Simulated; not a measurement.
## Does a hole trap itself on O in LuVO4?

Level of theory: PBE+U (V 3.25 eV, O 4 eV), collinear spin, scalar-relativistic; plane waves to 420 eV (PAW set soft_2), k-mesh 2×2×2.

The relaxed host crystal (Kohn–Sham gap 3.41 eV):

```
V Lu O
1.0
    -3.54286    3.54286    3.16388
     3.54286   -3.54286    3.16388
     3.54286    3.54286   -3.16388
V Lu O
2 2 8
Direct
  0.50000 0.50000 0.00000
  0.25000 0.75000 0.50000
  0.75000 0.25000 0.50000
  0.00000 0.00000 0.00000
  0.13955 0.32539 0.81416
  0.61045 0.92461 0.68584
  0.23878 0.92461 0.31416
  0.51122 0.32539 0.18584
  0.67461 0.86045 0.18584
  0.07539 0.76122 0.68584
  0.07539 0.38955 0.31416
  0.67461 0.48878 0.81416
```

One electron is taken from a supercell of 24 atoms over a uniform background. One run starts the hole on one O atom with its shell distorted, the others start it spread over all O atoms.

Task: Does it trap?

Result: 

| start | energy over the spread, relaxed state (eV) | moment on the O atom (μB) | largest moment elsewhere (μB) | mean distance to its nearest V (Å; 1.719 in the host) |
| --- | --- | --- | --- | --- |
| on one atom, shell distorted | -0.23 | 0.72 | 0.09 | 1.865 |
| spread, atoms relaxed | 0.00 | 0.07 | 0.07 | 1.720 |
| spread, atoms held | 0.00 | 0.07 | 0.07 | 1.719 |

The hole stays on the atom (moment 0.72 μB), and this state lies 0.23 eV below the spread one. So it traps itself at this level of theory. The shell widens by 0.15 Å, as it does where an atom and its neighbours attract each other less.

Relaxed cell with the trapped carrier:

```
trapped
1.0
     0.0000    0.0000   -6.3278
     0.0000    7.0857    0.0000
     7.0857    0.0000    0.0000
V Lu O
4 4 16
Direct
  0.9900 0.5109 0.5001
  0.4996 0.0016 0.0001
  0.7542 0.0029 0.5001
  0.2453 0.5002 0.0001
  0.7432 0.5010 0.0001
  0.2599 0.9850 0.5001
  0.5029 0.5031 0.5001
  0.9994 0.0009 0.0001
  0.1732 0.3046 0.5001
  0.6722 0.8138 0.0002
  0.5802 0.1898 0.5001
  0.0729 0.6859 0.0001
  0.5791 0.8136 0.5001
  0.0675 0.3179 0.0001
  0.6747 0.1871 0.0001
  0.1761 0.6813 0.5001
  0.3253 0.0030 0.1869
  0.8251 0.5065 0.6851
  0.9298 0.0014 0.6841
  0.4181 0.4965 0.1897
  0.9298 0.0014 0.3162
  0.4181 0.4965 0.8105
  0.8251 0.5065 0.3151
  0.3254 0.0029 0.8133
```

Caveats: open f or d shells may hold a state above the lowest; the spread carrier fills a band of a small cell, which overstates trapping; the result hangs on the U chosen (V d, O p shells); only this site and start were tried.

Cost: 7 of the runs behind this needed 7 s to 2.4 min of wall time each (median 29 s), on 8 threads of Arm Neoverse V1. Of these: PBE+U single point (2 runs, 24 atoms), 7 to 14 s each; PBE+U cell relaxation (12 atoms), 58 s; PBE+U relaxation (2 runs, 24 atoms), 29 s to 2.1 min each; PBE phonon run, 2.4 min. Launch command: `dft run input.yaml --threads 8 --pin off --max-ram 14336MiB --backend cpu --events-out ev --progress --plain --runs-dir out`. The times give a sense of scale, and aren't a controlled comparison. The machines were shared with other jobs. The program was a development build.
